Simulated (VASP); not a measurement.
# Settings for Ag: band structure

Ag, Im-3m (no. 229), 1 atom in the cell. RevPBE; PAW potentials Ag (PBE set). VASP 6.6.1.

Wanted: band energies at the path's corners within 0.02 eV.

What the run is for: bands; Route: KPOINTS_OPT.

Band energies at the path's corners: the two highest filled and two next bands alone, counted from the Fermi level of the mesh, whose own shifts they hold.

POSCAR:
```
Ag
1.0
   -1.6556540000      1.6556540000      1.6556540000
    1.6556540000     -1.6556540000      1.6556540000
    1.6556540000      1.6556540000     -1.6556540000
Ag
1
Direct
    0.0000000000      0.0000000000      0.0000000000
```

The series start from Plane-wave cutoff (eV): 290; Smearing width (eV): 0.1; k-point mesh: 13 × 13 × 13; Aspherical gradient terms in the spheres (LASPH): yes; Highest l that the mixer handles (LMAXMIX): 4; Electronic threshold (eV): 1e-6. Each series keeps the choices made before it, and each single choice may use up half of a tolerance.

## Plane-wave cutoff (eV)

| Plane-wave cutoff (eV) | Band energies at the path's corners, largest deviation (eV) | Time (s) |
|---|---|---|
| 200 | 0.197 | 4.6 |
| 250 | 0.011 | 5.9 |
| 290 | 0.014 | 6.5 |
| 320 | 0.011 | 12 |
| 400 | 0.001 | 15 |
| 500 (reference) | 0.000 | 16 |

Chosen: 400, the loosest value from which every tighter one stays within half of the tolerance.

## Smearing width (eV)

| Smearing width (eV) | Band energies at the path's corners, largest deviation (eV) | Time (s) |
|---|---|---|
| 0.4 | 0.052 | 14 |
| 0.3 | 0.049 | 14 |
| 0.2 | 0.039 | 14 |
| 0.15 | 0.030 | 14 |
| 0.1 | 0.014 | 15 |
| 0.05 (reference) | 0.000 | 14 |

Chosen: 0.05; the next looser run is off by more than half of the tolerance, so convergence isn't shown beyond this value.

These runs use the 13 × 13 × 13 mesh, and narrower widths need denser meshes.

## k-point mesh

| k-point mesh | Band energies at the path's corners, largest deviation (eV) |
|---|---|
| 5 × 5 × 5 | 0.277 |
| 6 × 6 × 6 | 0.197 |
| 8 × 8 × 8 | 0.177 |
| 10 × 10 × 10 | 0.130 |
| 13 × 13 × 13 | 0.023 |
| 15 × 15 × 15 | 0.003 |
| 18 × 18 × 18 | 0.018 |
| 22 × 22 × 22 | 0.011 |
| 26 × 26 × 26 (reference) | 0.000 |

Chosen: 26 × 26 × 26; the next looser run is off by more than half of the tolerance, so convergence isn't shown beyond this value.

## Aspherical gradient terms in the spheres (LASPH)

| Aspherical gradient terms in the spheres (LASPH) | Band energies at the path's corners, largest deviation (eV) | Time (s) |
|---|---|---|
| yes | 0.000 | 101 |
| no | 0.001 | 97 |

Chosen: yes; no other choice that stays within half of the tolerance saves 30 % of the time.

## Highest l that the mixer handles (LMAXMIX)

| Highest l that the mixer handles (LMAXMIX) | Band energies at the path's corners, largest deviation (eV) | Time (s) |
|---|---|---|
| 4 | 0.000 | 101 |
| 2 | 0.000 | 97 |
| 6 | 0.000 | 72 |

Chosen: 4.

## Electronic threshold (eV)

| Electronic threshold (eV) | Band energies at the path's corners, largest deviation (eV) | Time (s) |
|---|---|---|
| 0.001 | 0.002 | 65 |
| 0.0001 | 0.002 | 58 |
| 1e-5 | 0.002 | 53 |
| 1e-6 | 0.000 | 101 |
| 1e-7 (reference) | 0.000 | 86 |

Chosen: 0.001.

## All choices together

| Input | Band energies at the path's corners, largest deviation (eV) |
|---|---|
| the program's defaults (naive) | 0.166 |
| chosen settings | 0.003 |
| reference settings throughout | 0.000 |

The chosen settings stay within the tolerance of the reference run, but the reference itself isn't shown to be converged in: Smearing width (eV), k-point mesh.

## The input

INCAR:
```
GGA = RE ; ISMEAR = 1
SIGMA = 0.05 ; LWAVE = False
LCHARG = False ; NBANDS = 16
PREC = Accurate ; LASPH = True
LREAL = False ; ALGO = Normal
EDIFF = 0.001 ; NELM = 120
GGA_COMPAT = False ; ENCUT = 400
LMAXMIX = 4
```

KPOINTS:
```
Automatic mesh
0
Gamma
  26 26 26
  0 0 0
```

KPOINTS_OPT:
```
path GHNGPH,PN
12
line-mode
reciprocal
 0.0000000000  0.0000000000  0.0000000000  G
 0.5000000000 -0.5000000000  0.5000000000  H

 0.5000000000 -0.5000000000  0.5000000000  H
 0.0000000000  0.0000000000  0.5000000000  N

 0.0000000000  0.0000000000  0.5000000000  N
 0.0000000000  0.0000000000  0.0000000000  G

 0.0000000000  0.0000000000  0.0000000000  G
 0.2500000000  0.2500000000  0.2500000000  P

 0.2500000000  0.2500000000  0.2500000000  P
 0.5000000000 -0.5000000000  0.5000000000  H

 0.2500000000  0.2500000000  0.2500000000  P
 0.0000000000  0.0000000000  0.5000000000  N
```

Commands:
```
cat potpaw_PBE.64/Ag/POTCAR > POTCAR
mpirun -np 1 vasp_std > vasp.out
```

The chosen input took VASP 6.6.1 65 s on 1 core (Intel Xeon Platinum 8488C (Sapphire Rapids)), a shared host.

## An input that fails: cutoff far too low

VASP's message: EDDAV: Call to ZHEGV failed. Returncode = 1 2 16.

Changes against the starting input:
```
- NELM = 120
- ENCUT = 290
+ NELM = 53
+ ENCUT = 90
```
